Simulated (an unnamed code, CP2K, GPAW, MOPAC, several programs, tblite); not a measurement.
**MgTe (h-MgO type) from semi-empirical methods to plane-wave DFT**

MgTe (h-MgO type), relaxed with r2SCAN in the unnamed code, was computed with several methods. Space group P6_3/mmc (No. 194), hexagonal; a = 4.868 Å, c = 6.203 Å in the conventional setting, 31.82 Å³ an atom. Mg has 5 Te at 2.81–3.10 Å; Te has 5 Mg at 2.81–3.10 Å. (Calculated; spin-unpolarised; the phase may be known or hypothetical.)

```cif
data_structure
_symmetry_space_group_name_H-M 'P 1'
_symmetry_Int_Tables_number 1
_cell_length_a 4.8676
_cell_length_b 4.8676
_cell_length_c 6.2027
_cell_angle_alpha 90.000
_cell_angle_beta 90.000
_cell_angle_gamma 120.000
_cell_volume 127.27
loop_
_atom_site_label
_atom_site_type_symbol
_atom_site_fract_x
_atom_site_fract_y
_atom_site_fract_z
_atom_site_occupancy
Mg1 Mg 0.33333 0.66667 0.25000 1
Mg2 Mg 0.66667 0.33333 0.75000 1
Te1 Te 0.66667 0.33333 0.25000 1
Te2 Te 0.33333 0.66667 0.75000 1
```

Gaps and times are for a single point on this cell; volume and bulk modulus come from each method's own relaxation or energy curve at fixed shape, which is too stiff where a cell has free coordinates or axes. Times are rough, from shared hosts (Arm Neoverse V1), and each method has its own mesh and cell size. A dagger marks a closed or tiny gap in a crystal that DFT finds insulating: a failure of the method or a wrong SCF state. A double dagger marks a value from a curve with shape and coordinates held. PM6 (MOPAC) and PM7 (MOPAC): levels, charges or heat of formation failed a check of plausibility, so no values are given. A star marks a curve whose lowest point is an end point. PM6 (MOPAC), PM7 (MOPAC), GFN1-xTB (tblite), GFN2-xTB (tblite) treat a cluster of cells at its zone centre, which samples few k points: where these miss a band edge, the gap comes out too large for that reason alone. Gaps from k meshes are read at a limited set of points (mesh, symmetry points, PBE's band edges), so each method's own least gap may be somewhat smaller. xTB and the PM methods were fitted mostly to molecules, and can miss a solid's gap by electronvolts. Minimal bases can be far off for gaps. GLLB-SC's gap includes the derivative discontinuity. d marks a direct gap, i an indirect one (no mark: not told apart), a dash a value that wasn't computed or didn't pass its checks.

```csv
method,kind,gap (eV),own volume (Å³/atom),bulk modulus (GPa),atoms computed,processor time
PM6 (MOPAC),semi-empirical,–,–,–,32,–
PM7 (MOPAC),semi-empirical,–,–,–,32,–
light PBE (260 eV and a coarse mesh),light plane-wave,0.65 d,–,–,4,1.4 s
GFN1-xTB (tblite),tight binding,0.27†,29.13‡,50‡,32,–
GFN2-xTB (tblite),tight binding,0.47,34.94*‡,27*‡,32,–
PBE,semilocal,0.65 d,32.37,36‡,4,5.9 s
PBE/SZV (CP2K),small basis,0.53 i,–,–,4,–
r2SCAN,semilocal,1.18 d,31.82,40‡,4,14 s
PBE/DZVP (CP2K),small basis,0.49 d,–,–,4,–
PBE/single zeta (GPAW),small basis,0.69 d,–,–,4,–
GLLB-SC (GPAW),model potential,2.12,–,–,4,–
```

Against r2SCAN (1.18 eV) and with closed or daggered gaps left aside, the nearest gap at the points sampled is that of PBE/single zeta (GPAW) (-0.49 eV) and the farthest that of GLLB-SC (GPAW) (+0.94 eV). r2SCAN is only a yardstick of convenience: semilocal gaps usually lie below measured ones, which GLLB-SC and hybrids aim to mend.

Volumes against r2SCAN's: PBE +1.7 %.

Spin-orbit coupling is left out, which matters wherever the heavy atoms make up the band edges.
